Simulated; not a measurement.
This Zr3Si structure is the end of a relaxation. The cell was found from a structure generator's guess, not taken from experiment.

All numbers below come from DFT PBE, scalar-relativistic, plane waves, PAW. Cutoff 420 eV, Γ-centred mesh, Gaussian smearing, no spin polarisation.

```yaml
crystal:
  lattice:
    - [4.76740, 0.00000, 0.00000]
    - [-2.38370, 4.12869, 0.00000]
    - [0.00000, 0.00000, 5.05246]
  atoms:
    - { symbol: Zr, position: [0.00000, 0.00000, 0.57627] }
    - { symbol: Zr, position: [0.33333, 0.66667, 0.14166] }
    - { symbol: Zr, position: [0.66667, 0.33333, 0.14166] }
    - { symbol: Si, position: [0.00000, 0.00000, 0.07474] }
```

Formation energies are uncorrected and refer to the elements' standard structures at the same level.

Question: What space group does it have?

Answer: P6mm (No. 183). Conventional cell: a = 4.767 Å, c = 5.052 Å. Around Zr on a site of symmetry 6mm lie 2 Si at 2.52–2.53 Å, 6 Zr at 3.52 Å and 6 Zr at 3.97 Å; around Zr on a site of symmetry 3m lie 3 Zr at 2.75 Å, 3 Si at 2.77 Å and 3 Zr at 3.52 Å; around Si lie 2 Zr at 2.52–2.53 Å and 6 Zr at 2.77 Å.

Question: How far does it lie from the elements in energy?

Answer: +0.22 eV/atom. It can't be a ground state, since the elements alone are lower.

Question: Is it a metal?

Answer: Yes, bands cross the Fermi level on the 12×12×10 mesh.

The last run used a 12×12×10 mesh (in the run's order of axes) for its 4-atom cell and Gaussian smearing of 0.10 eV. A structure relaxed within its symmetry needn't be a true minimum. Another cell of Zr3Si relaxed alike, in Pm-3m, lies 0.59 eV/atom lower, so this cell isn't the stable form at this level.

Wall-clock times with 4 atoms in the input, where recorded: PBE single point (2 runs), 6.6 to 34 s each; PBE cell relaxation (3 runs), 72 s to 3.4 min each. They ran on one thread of Intel Xeon at 2.5 GHz (Skylake/Cascade Lake). Launch command: `dft run input.yaml --threads 1 --pin off --max-ram 2560MiB --backend cpu --events-out ev --progress --plain --runs-dir out`. This isn't a like-for-like benchmark. The hosts were shared, so the times are rough. The program was a development build.
